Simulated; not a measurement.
input.yaml

```yaml
crystal:
  lattice:
    - [0.0, 2.7391580688, 2.7391580688]
    - [2.7391580688, 0.0, 2.7391580688]
    - [2.7391580688, 2.7391580688, 0.0]
  atoms:
    - { symbol: Ru, position: [0.125, 0.125, 0.125] }
    - { symbol: Ru, position: [0.875, 0.875, 0.875] }
hamiltonian:
  xc: revpbe
  pseudopotentials:
    kind: paw
    paw:
      Ru: "pseudopotentials/Ru.paw"
basis:
  ecutwfc: 420
  fft_grid_basis: typed
kpoints:
  mp_grid: { grid: [16, 16, 16], shift: [0, 0, 0] }
magnetization:
  spin_polarized: false
scf:
  occupations: { method: fermi_dirac, width: 0.1 }
```

and its output:

```
Engine: dft, aarch64-unknown-linux-gnu
Pseudopotentials: kind: paw
Pseudopotential: Ru, paw, valence charge 16, recommended cutoff 420 eV (normal) 
Functional definition: revPBE
  parameter kappa = 1.245
  parameter beta = 0.06672455060314922
  exchange = pbe_x(kappa = kappa, mu = beta*pi^2/3)
  correlation = pbe_c(beta = beta)
Crystal: 2 atoms, lattice volume = 41.104 Å³
Basis set: ecut = 420 eV, 821 PW (Γ)
Bands: 20, of which v1, the nominal top of the filled ones, is band 16 counted from 1 (15 counted from 0)
Symmetry: 48 space group operations
Space group: Fd-3m (ITA 227), of the structure as read, at distance tolerance 3.5e-5 Å
k-points: 145 of 4096
Non-local potential: Ru, projectors of the file, l = 0: 3, l = 1: 2, l = 2: 2, l = 3: 1
PAW form: soft (Blöchl's): semilocal exchange-correlation on the pseudo side does not see the compensation charge
PAW frozen core: Ru, regenerated for the run's functional, and the local potential with it (the file was generated under x = pbe(κ = 0.804, μ = 0.2195149727645171), c = pbe(β = 0.06672455060314922))
PAW one-centre angular grid: Ru, 590 points (default); XC on 64 Gauss nodes
Initial density: superposition of atomic densities (neutral atoms: chi_scale 0, normalization atom), corrected by the library's trained network
Initial wavefunctions: pseudopotential atomic-orbital guess
Functional: x = revpbe(κ = 1.245, μ = 0.2195149727645171), c = pbe(β = 0.06672455060314922)
SCF iter   1: F=—  HF=-11765.532334 eV  |F-HF|=—  |Δ(HF+E_count)|=         —  Δρ=1.07e-2  dr2=4.47e-2  ethr=1.77e-3  ⟨swp⟩=5.2  Hψ=12308  notcnv=0
SCF iter   2: F=—  HF=-11765.525846 eV  |F-HF|=—  |Δ(HF+E_count)|=   6.49e-3  Δρ=4.93e-3  dr2=1.05e-2  ethr=1.40e-4  ⟨swp⟩=1.3  Hψ=4324  notcnv=0
SCF iter   3: F=—  HF=-11765.524126 eV  |F-HF|=—  |Δ(HF+E_count)|=   1.72e-3  Δρ=9.22e-4  dr2=3.32e-4  ethr=3.28e-5  ⟨swp⟩=2.0  Hψ=4347  notcnv=0
SCF iter   4: F=—  HF=-11765.524150 eV  |F-HF|=—  |Δ(HF+E_count)|=   2.38e-5  Δρ=2.21e-4  dr2=3.15e-5  ethr=1.04e-6  ⟨swp⟩=2.1  Hψ=4580  notcnv=0
SCF iter   5: F=—  HF=-11765.524150 eV  |F-HF|=—  |Δ(HF+E_count)|=   1.69e-7  Δρ=8.05e-5  dr2=2.02e-6  ethr=9.86e-8  ⟨swp⟩=2.0  Hψ=4145  notcnv=0
SCF iter   6: F=—  HF=-11765.524152 eV  |F-HF|=—  |Δ(HF+E_count)|=   2.12e-6  Δρ=2.08e-5  dr2=1.65e-7  ethr=6.32e-9  ⟨swp⟩=2.0  Hψ=4373  notcnv=0
SCF iter   7: F=-11765.524152 eV  HF=-11765.524152 eV  |F-HF|=1.10e-8  |Δ(HF+E_count)|=   2.82e-7  Δρ=4.30e-6  dr2=4.23e-9  ethr=3.13e-10  ⟨swp⟩=2.1  Hψ=5774  notcnv=0
SCF 1 converged in 7 iterations: F = -11765.524152 eV  dr2 = 4.23e-9
SCF converged after 7 iterations
Free energy (F): -11765.524152 eV
Harris-Foulkes:  -11765.524152 eV  (|F-HF|=1.10e-8)
Internal energy: -11765.461195 eV  (E = F + TS)
E sigma→0 (E₀):  -11765.492673 eV
Entropy (-TS):   -0.062957 eV (-31.479 meV/atom)
Fermi energy:    13.999421 eV
--- Per-component energies (eV) ---
  E_band       = -396.852152
  E_kinetic    = 1028.858457
  E_local      = -3898.015166  (includes V_loc(G=0)·N_el)
  E_nonlocal   = 688.962967
  E_hartree    = 1351.612214
  E_xc         = -378.357716
  E_vxc        = -474.038301  (∫ρ·V_xc dr)
  E_paw        = -6933.649857  (= ΣΔE_a)
  E_vpaw       = -445.845100  (= ΣTr[D̂ρ^β])
  E_aug_tail   = -0.000371  (compensation charges beyond the density's cutoff)
  E_ewald      = -3624.727547
  E_core_change = -0.144175  (= ΣΔE_core)
  E_smearing   = -0.062957  (= −TS)
  E_closure    = -0.000000  (closes the sum)
  Σ components = -11765.524152   (vs F -11765.524152, Δ=0.00e0)
```

The run behind this (2 atoms in its input) took 2.6 s of wall time on 2 threads of Arm Neoverse V1. The host was shared, and the program was a development build.
